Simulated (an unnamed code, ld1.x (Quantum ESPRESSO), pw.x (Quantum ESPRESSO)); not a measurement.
# Au: does the PAW potential hold in the solid?

- Element: gold
- Generator: ld1.x (Quantum ESPRESSO) 7.5
- Type: PAW
- Functional: PBE
- Relativity: scalar-relativistic
- Frozen core: [Kr] 4d10 4f14
- Valence charge: 19
- Reference configuration: 5s2 5p6 5d9 6s0 6p0 (charge +2)
- Partial waves: 5s (bound): rcut 1.20, rcutus 1.96 bohr; 6s (bound, empty): rcut 1.20, rcutus 1.96 bohr; 5p (bound): rcut 1.80, rcutus 1.95 bohr; 6p (bound, empty): rcut 1.80, rcutus 1.95 bohr; 5d (bound): rcut 1.85, rcutus 2.10 bohr; 5d channel at -0.7 Ry: rcut 1.85, rcutus 2.10 bohr; 5f channel at 0.35 Ry: rcut 1.30, rcutus 1.75 bohr
- Local potential: all-electron potential smoothed inside 1.90 bohr (lloc = -2)
- Core correction: Bessel-smoothed model core inside 0.70 bohr
- Augmentation charge: BESSEL, radius 1.10 bohr

Atomic tests: cutoffs needed: 30 Ry and 55 Ry (the cutoffs (Ry, on a coarse ladder) from which the occupation-weighted sum of valence levels, in a spherical-Bessel basis at the reference potential, stays within 10 and 1 mRy of its value at 400 Ry); ghost test: no extra level below or beside the all-electron valence levels (s, p, d, f tested) (spherical-Bessel basis up to 400 Ry, 20 bohr box); configuration tests: test run stopped at test 1 of 7 (negative rho).

Crystal test: diamond Au in pw.x 7.5, no spin, 8³ k-points, Fermi–Dirac smearing 0.01 Ry, cutoffs 70/560 Ry. The reference is all-electron LAPW (unnamed code) with the same functional, mesh and smearing; V0 and B0 come from Birch–Murnaghan fits to the pressures at five volumes. Errors are pseudo minus all-electron; Δ is the rms difference of the E(V) curves that follow from these fits, minima aligned, over ±6 % about the mean V0. Mesh and smearing are coarse, so the numbers serve the comparison and aren't converged zero-temperature values; the lattice is a test structure that the element need not adopt.

All-electron: a0 = 6.160 Å (V0 = 29.22 Å³/atom), B0 = 52.6 GPa.

Question: How far does the potential miss the all-electron equation of state?

Answer: mean pressure error (GPa): -0.70; a0 (Å): 6.134; a0 error (%): -0.42; B0 error (%): +8.3; Δ (meV/atom): 4.4. Atomic configuration tests: test run stopped at test 1 of 7 (negative rho).

```tsv
V (Å³/atom)	P all-electron (GPa)	P pseudo (GPa)
27.723	3.21	2.54
28.452	1.50	0.81
29.182	0.06	-0.66
29.912	-1.15	-1.84
30.641	-2.18	-2.89
```

Question: At the middle volume, how do free energy and pressure move when the wave cutoff is lowered (ecutrho held at 560 Ry)?

Answer:

| cutoff (Ry) | shift of F (meV/atom) | shift of P (GPa) |
| --- | --- | --- |
| 32 | +184.3 | -3.82 |
| 42 | +24.4 | -0.19 |
| 56 | +7.5 | -0.26 |

The run at the middle volume (29 k-points, 20 iterations) took about 3.7 min on one core of a shared host (Neoverse-V1, 32 threads, 247 GiB, load 17).
